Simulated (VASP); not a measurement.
# Si8H3 in VASP: settings compared, part 2 of 3

VASP 6.6.1.

**3. Single point, rev-vdW-DF2**

INCAR reads:

```
SYSTEM = Si8H3
PREC     = Accurate       ! precision mode
ENCUT    = 400            ! plane-wave cutoff, eV
EDIFF    = 1E-6           ! SCF threshold, eV
ISMEAR   = 0              ! smearing method
SIGMA    = 0.05           ! smearing width, eV
LREAL    = Auto         
LASPH    = .TRUE.         ! aspherical terms in the spheres
NELM     = 60             ! most SCF steps
ALGO     = Normal         ! electronic algorithm
ISIF     = 2              ! what is computed and relaxed
LWAVE    = .FALSE.        ! write WAVECAR
LCHARG   = .FALSE.        ! write CHGCAR
GGA      = MK             ! functional
LUSE_VDW = .TRUE.       
AGGAC    = 0.0          
PARAM1   = 0.1234       
PARAM2   = 0.711357     
ZAB_VDW  = -1.8867      
NBANDS   = 144            ! bands
ISYM     = 0            
NCORE    = 4
```

KPOINTS reads:

```
regular mesh
0
G
  1 1 1
  0 0 0
```

POSCAR is that of step 2.

Potentials or basis: VASP PAW PBE potentials, release 64 (Si, H).

Run with:

```sh
> cat potpaw_PBE.64/Si/POTCAR potpaw_PBE.64/H/POTCAR > POTCAR
> mpirun -np 8 vasp_gam > vasp.out
```

OUTCAR:

```text
SYSTEM = Si8H3
   PREC = Accurate
   ENCUT = 400
   EDIFF = 1E-6
   ISMEAR = 0
   LREAL = Auto
   LASPH = .TRUE.
   NELM = 60
   ISIF = 2
   GGA = MK
   ISYM = 0

 ion  position               nearest neighbor table
   1  0.696  0.301  0.407-   8 2.29  15 2.31   9 2.32  20 3.09  24 3.14
   2  0.817  0.681  0.410-  10 2.34  16 2.34   5 2.34  24 3.09
   3  0.060  0.944  0.409-  10 2.29  11 2.30   6 2.38  19 3.11
   4  0.305  0.195  0.431-  66 1.51  11 2.37  12 2.37   7 2.45
   5  0.965  0.538  0.440-   2 2.34   9 2.38  13 2.38
   6  0.211  0.790  0.425-  65 1.50  14 2.35  13 2.35   3 2.38
[... 448 lines left out ...]
  Total       25.6294742     15.2037089      4.6582513     -0.0406313     -0.0720890      0.5251898
  in kB       14.8560022      8.8127572      2.7001331     -0.0235518     -0.0417860      0.3044237
  external PRESSURE =       8.7896308 kB  Pullay stress =       0.0000000 kB

 VOLUME and BASIS-vectors are now :
 -----------------------------------------------------------------------------
  energy-cutoff  :      400.00
  volume of cell :     2764.07
      direct lattice vectors                 reciprocal lattice vectors
     7.680593857  7.680593857  0.000000000     0.065099133  0.065099133  0.000000000
    -7.680593857  7.680593857  0.000000000    -0.065099133  0.065099133  0.000000000
     0.000000000  0.000000000 23.427650000     0.000000000  0.000000000  0.042684606

 POSITION                                       TOTAL-FORCE (eV/Angst)
 -----------------------------------------------------------------------------------
      3.03036      7.65711      9.53859        -0.034611     -0.014287     -0.020093
      1.04750     11.50612      9.60822         0.064513     -0.003856     -0.039099
     -6.79467      7.71207      9.57159         0.032661      0.029860      0.017129
      0.85006      3.83963     10.08920        -0.014628     -0.008774      0.050154
      3.28203     11.54394     10.30421        -0.006399     -0.007201      0.089932
     -4.44733      7.68951      9.96137        -0.021341      0.000392      0.032504
[... 58 lines left out ...]
     -4.16817      7.67657     11.43419         0.021678     -0.000354      0.069944
      0.13999      3.77947     11.41517        -0.019564      0.000461      0.033751
 -----------------------------------------------------------------------------------
    total drift:                               -0.008728      0.000453     -0.028297

  FREE ENERGIE OF THE ION-ELECTRON SYSTEM (eV)
  ---------------------------------------------------
  free  energy   TOTEN  =      -255.8208679044 eV

  energy  without entropy=     -255.8208679044  energy(sigma->0) =     -255.82086790

Total vdW correction in eV:     34.9331119
```

OSZICAR:

```text
N       E                     dE             d eps       ncg     rms          rms(c)
DAV:   1     0.107698968369E+04    0.10770E+04   -0.69319E+04   296   0.924E+02
DAV:   2    -0.154782835143E+03   -0.12318E+04   -0.11778E+04   352   0.193E+02
DAV:   3    -0.262834781514E+03   -0.10805E+03   -0.10619E+03   360   0.561E+01
[... 21 lines left out ...]
DAV:  25    -0.255820858684E+03   -0.21117E-04   -0.23580E-06   272   0.190E-03    0.296E-04
DAV:  26    -0.255820864387E+03   -0.57030E-05   -0.52179E-07   256   0.110E-03    0.196E-04
DAV:  27    -0.255820866303E+03   -0.19157E-05   -0.21748E-07   232   0.773E-04    0.138E-04
DAV:  28    -0.255820867535E+03   -0.12324E-05   -0.12330E-07   240   0.566E-04    0.429E-05
DAV:  29    -0.255820867904E+03   -0.36916E-06   -0.36747E-08   240   0.359E-04
   1 F= -.25582087E+03 E0= -.25582087E+03  d E =-.540566E-11
```

stdout:

```text
POSCAR found type information on POSCAR SiH
 POSCAR found :  2 types and      66 ions
 scaLAPACK will be used
 -----------------------------------------------------------------------------
|                                                                             |
|                                                                             |
|     You have switched on vdW-DFT.                                           |
[... 16 lines left out ...]
 -----------------------------------------------------------------------------

 LDA part: xc-table for (Slater+PW92), standard interpolation
 POSCAR, INCAR and KPOINTS ok, starting setup
 FFT: planning ... GRIDC
 FFT: planning ... GRID_SOFT
 FFT: planning ... GRID
 WAVECAR not read
 entering main loop
```

Wall time 7 min (8 MPI ranks of Intel Xeon 6975P-C (Granite Rapids), shared host); peak memory 0.83 GiB.

What came out:

```
Free energy            : -255.8209 eV
Largest force          : 0.381 eV/Å
Band gap on the k mesh : 0.48 eV, direct
```

Forces on the atoms (eV/Å):
```
Si  -0.035 -0.014 -0.020
Si   0.065 -0.004 -0.039
Si   0.033  0.030  0.017
Si  -0.015 -0.009  0.050
Si  -0.006 -0.007  0.090
Si  -0.021  0.000  0.033
Si   0.057 -0.002  0.131
Si   0.009 -0.007  0.089
Si  -0.009 -0.023  0.062
Si   0.008 -0.031  0.078
Si   0.001 -0.042  0.058
Si  -0.018  0.004  0.059
Si   0.002 -0.003  0.052
Si   0.021 -0.004  0.038
Si   0.008  0.038  0.041
Si  -0.007  0.048  0.068
Si  -0.003 -0.004  0.012
Si  -0.041 -0.011  0.068
Si  -0.025 -0.025  0.030
Si   0.032  0.032  0.029
Si   0.007  0.001  0.006
Si   0.009  0.001  0.010
Si   0.010  0.003  0.013
Si  -0.002  0.024  0.088
Si  -0.004 -0.003 -0.006
Si  -0.010  0.000 -0.020
Si  -0.012  0.005 -0.004
Si  -0.002  0.004 -0.020
Si   0.002  0.010 -0.013
Si   0.003 -0.005 -0.004
Si   0.001  0.003 -0.010
Si  -0.002 -0.011 -0.014
Si   0.004  0.002 -0.011
Si   0.006  0.003 -0.027
Si  -0.008  0.001 -0.017
Si   0.001 -0.001 -0.027
Si   0.014 -0.003 -0.029
Si   0.008 -0.003 -0.027
Si   0.006  0.004 -0.021
Si  -0.011 -0.004 -0.020
Si   0.212 -0.009 -0.120
Si  -0.293  0.008 -0.152
Si  -0.307  0.018 -0.132
Si  -0.273  0.034 -0.132
Si   0.275  0.053 -0.215
Si   0.299 -0.048 -0.231
Si   0.227 -0.005 -0.133
Si  -0.251 -0.052 -0.101
H   -0.320 -0.025 -0.007
H    0.308  0.010  0.051
H   -0.299  0.024  0.073
H    0.317 -0.001 -0.020
H   -0.302 -0.030  0.070
H    0.327  0.007 -0.025
H   -0.303  0.029  0.060
H    0.348 -0.016 -0.018
H   -0.348  0.024 -0.023
H    0.309  0.004  0.052
H   -0.344 -0.017 -0.033
H    0.310 -0.009  0.052
H   -0.315  0.020 -0.020
H    0.307 -0.008  0.052
H   -0.301 -0.024  0.066
H    0.334  0.018 -0.006
H    0.022  0.000  0.070
H   -0.020  0.000  0.034
```

Levels at points of the mesh, in eV from the valence-band top:
```tsv
k point	band 101	band 102	band 103	band 104	band 105	band 106	band 107	band 108	band 109	band 110
(0.00, 0.00, 0.00)	-0.67	-0.49	-0.42	-0.11	0.00	0.48	0.59	1.06	1.12	1.14
```

Caveat: the PAW data sets were made with another functional, which shifts forces and pressure a little.

**4. Single point, LDA**

INCAR: that of step 3 with these lines changed.

```diff
@@ -13,8 +13,2 @@
 LCHARG   = .FALSE.        ! write CHGCAR
-GGA      = MK             ! functional
-LUSE_VDW = .TRUE.       
-AGGAC    = 0.0          
-PARAM1   = 0.1234       
-PARAM2   = 0.711357     
-ZAB_VDW  = -1.8867      
 NBANDS   = 144            ! bands
```

KPOINTS is that of step 3.

POSCAR is that of step 3.

Potentials or basis: VASP PAW LDA potentials, release 64 (Si, H).

Run with:

```sh
> cat potpaw_LDA.64/Si/POTCAR potpaw_LDA.64/H/POTCAR > POTCAR
> mpirun -np 8 vasp_gam > vasp.out
```

Run time: 96 s. Hardware: 8 MPI ranks of Intel Xeon 6975P-C (Granite Rapids), shared host; peak memory 0.27 GiB.

It converged, with:

- Free energy: -333.3264 eV
- Largest force: 0.360 eV/Å
- Band gap on the k mesh: 0.46 eV, direct

Forces in eV/Å, atoms in the order of the input:
```
Si  -0.171 -0.028 -0.255
Si   0.205 -0.001 -0.251
Si   0.167  0.036 -0.240
Si   0.108 -0.010 -0.182
Si  -0.150  0.000 -0.257
Si  -0.154  0.008 -0.220
Si  -0.087 -0.009 -0.177
Si   0.137 -0.013 -0.264
Si  -0.117 -0.022  0.034
Si   0.133 -0.010  0.010
Si   0.111 -0.060  0.022
Si   0.083  0.026  0.034
Si  -0.100 -0.013  0.042
Si  -0.074 -0.016  0.030
Si  -0.093  0.059  0.022
Si   0.107  0.024  0.018
Si   0.001  0.005  0.005
Si  -0.054 -0.004  0.132
Si  -0.034 -0.050  0.085
Si   0.032  0.078  0.102
Si   0.003 -0.001 -0.001
Si   0.010 -0.001 -0.002
Si   0.016 -0.001  0.001
Si  -0.002 -0.001  0.177
Si  -0.003 -0.009 -0.012
Si  -0.005  0.016 -0.003
Si  -0.009  0.004  0.011
Si  -0.005 -0.012 -0.010
Si   0.000  0.002 -0.004
Si   0.009  0.003 -0.011
Si  -0.004  0.010  0.001
Si  -0.005 -0.013 -0.002
Si  -0.009 -0.001 -0.030
Si   0.018 -0.001 -0.051
Si   0.009  0.002 -0.040
Si   0.014  0.004 -0.048
Si  -0.001 -0.002 -0.053
Si  -0.012  0.000 -0.046
Si  -0.007  0.003 -0.045
Si   0.005 -0.007 -0.038
Si   0.209 -0.006  0.209
Si  -0.285  0.007  0.180
Si  -0.299  0.016  0.199
Si  -0.268  0.032  0.198
Si   0.269  0.051  0.117
Si   0.293 -0.047  0.101
Si   0.222 -0.005  0.197
Si  -0.247 -0.048  0.228
H   -0.120 -0.023 -0.024
H    0.111  0.010  0.032
H   -0.103  0.022  0.052
H    0.117 -0.002 -0.035
H   -0.105 -0.029  0.049
H    0.128  0.007 -0.040
H   -0.107  0.027  0.040
H    0.151 -0.017 -0.034
H   -0.150  0.023 -0.038
H    0.114  0.003  0.031
H   -0.146 -0.015 -0.048
H    0.114 -0.008  0.032
H   -0.116  0.017 -0.037
H    0.111 -0.009  0.032
H   -0.104 -0.022  0.046
H    0.135  0.018 -0.022
H    0.006  0.001  0.049
H   -0.003  0.001  0.003
```

Levels at points of the mesh, in eV from the valence-band top:
| k point | band 103 | band 104 | band 105 | band 106 | band 107 | band 108 |
| --- | --- | --- | --- | --- | --- | --- |
| (0.00, 0.00, 0.00) | -0.39 | -0.12 | 0.00 | 0.46 | 0.58 | 0.98 |

**5. Single point, PBEsol**

INCAR: that of step 4 with these lines changed.

```diff
@@ -13,2 +13,3 @@
 LCHARG   = .FALSE.        ! write CHGCAR
+GGA      = PS             ! functional
 NBANDS   = 144            ! bands
```

KPOINTS is that of step 4.

POSCAR is that of step 4.

Potentials or basis: VASP PAW PBE potentials, release 64 (Si, H).

Run with:

```sh
> cat potpaw_PBE.64/Si/POTCAR potpaw_PBE.64/H/POTCAR > POTCAR
> mpirun -np 8 vasp_gam > vasp.out
```

It took 1.8 min on 8 MPI ranks of Intel Xeon 6975P-C (Granite Rapids), shared host; peak memory 0.34 GiB.

The run converged. Its results:

```
Free energy            : -320.7000 eV
Largest force          : 0.311 eV/Å
Band gap on the k mesh : 0.46 eV, direct
```

Forces on the atoms (eV/Å):
```
Si  -0.126 -0.025 -0.209
Si   0.207 -0.003 -0.207
Si   0.172  0.034 -0.179
Si   0.115 -0.011 -0.094
Si  -0.087 -0.005 -0.070
Si  -0.113  0.006 -0.113
Si  -0.046 -0.001 -0.026
Si   0.083 -0.007 -0.115
Si  -0.069  0.027  0.068
Si   0.051 -0.029  0.039
Si   0.040 -0.021  0.042
Si   0.021  0.009  0.052
Si  -0.066 -0.041  0.058
Si  -0.036  0.015  0.051
Si  -0.044  0.002  0.060
Si   0.035  0.022  0.044
Si  -0.003 -0.005  0.016
Si  -0.059  0.002  0.154
Si  -0.035 -0.062  0.097
Si   0.040  0.091  0.113
Si   0.004  0.002  0.011
Si   0.006  0.000  0.011
Si   0.005  0.005  0.014
Si  -0.005 -0.008  0.195
Si   0.001 -0.008 -0.001
Si  -0.007  0.017  0.001
Si  -0.017  0.007  0.002
Si  -0.004 -0.010 -0.009
Si   0.000  0.007  0.002
Si   0.011  0.000 -0.001
Si   0.001  0.006  0.006
Si  -0.009 -0.016  0.000
Si   0.006  0.001 -0.022
Si   0.000 -0.001 -0.041
Si  -0.014  0.001 -0.029
Si  -0.003  0.003 -0.038
Si   0.019 -0.004 -0.044
Si   0.010 -0.001 -0.037
Si   0.012  0.005 -0.037
Si  -0.017 -0.005 -0.032
Si   0.207 -0.007  0.110
Si  -0.281  0.010  0.079
Si  -0.295  0.015  0.100
Si  -0.265  0.036  0.098
Si   0.266  0.053  0.015
Si   0.290 -0.049 -0.001
Si   0.220 -0.005  0.097
Si  -0.244 -0.053  0.128
H   -0.134 -0.023 -0.059
H    0.126  0.010 -0.001
H   -0.117  0.023  0.019
H    0.130 -0.002 -0.070
H   -0.120 -0.029  0.017
H    0.141  0.008 -0.075
H   -0.121  0.027  0.007
H    0.164 -0.018 -0.069
H   -0.164  0.023 -0.073
H    0.128  0.003 -0.002
H   -0.160 -0.015 -0.083
H    0.129 -0.008 -0.001
H   -0.129  0.017 -0.071
H    0.125 -0.009  0.000
H   -0.119 -0.023  0.013
H    0.149  0.019 -0.057
H    0.020  0.000  0.097
H   -0.024 -0.002  0.050
```

Levels at points of the mesh, in eV from the valence-band top:
```csv
k point,band 101,band 102,band 103,band 104,band 105,band 106,band 107,band 108,band 109,band 110
"(0.00, 0.00, 0.00)",-0.62,-0.47,-0.39,-0.11,0.00,0.46,0.59,0.99,1.07,1.12
```

Caveat: the PAW data sets were made with another functional, which shifts forces and pressure a little. As with any semilocal functional, this PBEsol gap is likely too small.

(Part 2 of 3 ends here.)
